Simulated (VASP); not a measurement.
# Zr: convergence, relaxation of the atoms

Zr, slab, 6 atoms in the cell. PBE, relaxation of the atoms; PAW potentials Zr_sv (PBE set). VASP 6.6.1.

Wanted: energy within 1 meV/atom; two shortest distances of each atom within 0.01 Å.

POSCAR:
```
Zr
1.0
    3.2319982225      0.0000000000      0.0000000000
   -1.6159991113      2.7989925656      0.0000000000
    0.0000000000      0.0000000000     27.8675000000
Zr
6
Selective dynamics
Direct
    0.6666670000      0.3333330000      0.2691310000  F F F
    0.3333330000      0.6666670000      0.3614780000  F F F
    0.6666670000      0.3333330000      0.4538260000  F F F
    0.3399900000      0.6673700000      0.5475330000  T T T
    0.6488640000      0.3293010000      0.6373230000  T T T
    0.3466620000      0.6676500000      0.7301420000  T T T
```

The series start from Force threshold EDIFFG (eV/Å): -0.02; Electronic threshold EDIFF (eV): 1e-6; Relaxation method: conjugate gradient, POTIM 0.5; Mixing and least electronic steps: default. Each series keeps the choices made before it, and each single choice may use up half of a tolerance.

## Force threshold EDIFFG (eV/Å)

| Force threshold EDIFFG (eV/Å) | Energy less reference (meV/atom) | Two shortest distances of each atom, largest deviation (Å) | Time (s) |
|---|---|---|---|
| -0.1 | 0.9 | 0.038 | 35 |
| -0.05 | 0.2 | 0.013 | 71 |
| -0.02 | 0.1 | 0.011 | 96 |
| -0.01 | 0.0 | 0.001 | 123 |
| -0.003 (reference) | 0.0 | 0.000 | 132 |

Chosen: -0.01, the loosest value from which every tighter one stays within half of the tolerance.

## Electronic threshold EDIFF (eV)

| Electronic threshold EDIFF (eV) | Energy less reference (meV/atom) | Two shortest distances of each atom, largest deviation (Å) |
|---|---|---|
| 0.001 | 0.0 | 0.010 |
| 0.0001 | 0.0 | 0.002 |
| 1e-5 | 0.0 | 0.002 |
| 1e-6 | 0.0 | 0.002 |
| 1e-7 (reference) | 0.0 | 0.000 |

Chosen: 0.0001.

## Relaxation method

| Relaxation method | Energy less reference (meV/atom) | Two shortest distances of each atom, largest deviation (Å) |
|---|---|---|
| conjugate gradient, POTIM 0.5 | 0.0 | 0.000 |
| conjugate gradient, POTIM 0.2 | 0.0 | 0.003 |
| conjugate gradient, POTIM 1.0 | 0.0 | 0.003 |
| quasi-Newton, POTIM 0.5 | 0.0 | 0.006 |
| quasi-Newton, POTIM 0.3, 10 steps kept | 0.0 | 0.001 |
| quasi-Newton, POTIM 0.5, at least 5 electronic steps | 0.0 | 0.006 |
| damped dynamics, POTIM 0.2, SMASS 0.4 | 0.0 | 0.007 |
| damped dynamics, POTIM 0.4, SMASS 0.8 | 0.0 | 0.006 |
| velocity quench, POTIM 0.1 | 0.0 | 0.006 |

Chosen: conjugate gradient, POTIM 1.0; it ran faster than the first row here, though the host's load varied.

## Mixing and least electronic steps

| Mixing and least electronic steps | Energy less reference (meV/atom) | Two shortest distances of each atom, largest deviation (Å) | Time (s) |
|---|---|---|---|
| default | 0.0 | 0.000 | 88 |
| MAXMIX 40 | 0.0 | 0.004 | 62 |
| NELMIN 4 | 0.0 | 0.003 | 86 |
| NELMIN 4, MAXMIX 40 | 0.0 | 0.004 | 72 |
| ALGO Fast | 0.0 | 0.006 | 71 |

Chosen: MAXMIX 40; it saves 26.0 s of 88.

## All choices together

| Input | Energy less reference (meV/atom) | Two shortest distances of each atom, largest deviation (Å) |
|---|---|---|
| program defaults (naive) | 0.3 | 0.025 |
| chosen settings | 0.0 | 0.003 |
| reference settings throughout | 0.0 | 0.000 |

The tolerance is met.

## The input

INCAR:
```
  PREC = Normal
  ENCUT = 300
  EDIFF = 1E-4
  ISMEAR = 1
  SIGMA = 0.1
  LREAL = False
  LASPH = True
  NELM = 100
  ALGO = Normal
  LWAVE = False
  LCHARG = False
  IBRION = 2
  NSW = 150
  ISIF = 2
  EDIFFG = -0.01
  POTIM = 1.0
  KPAR = 8
  MAXMIX = 40
```

KPOINTS:
```
k-points
0
Gamma
  8 8 1
```

Commands:
```
cat potpaw_PBE.64/Zr_sv/POTCAR > POTCAR
mpirun -np 8 vasp_std > vasp.out
```

The chosen input took VASP 6.6.1 62 s on 8 cores (Intel Xeon 6975P-C (Granite Rapids)), a shared host.

## An input that fails: ionic step far too long

VASP's message: internal error in: us.F  at line: 1398 internal ERROR SETYLM_AUG: -26 17 422 2 -27 16 16 If you are not a developer, you should not encounter this problem. Please submit a bug report.

Changes against the starting input:
```
- NELM = 100
- IBRION = 2
- NSW = 150
- POTIM = 0.5
+ NELM = 60
+ IBRION = 3
+ NSW = 30
+ POTIM = 5.0
+ SMASS = 0.4
```
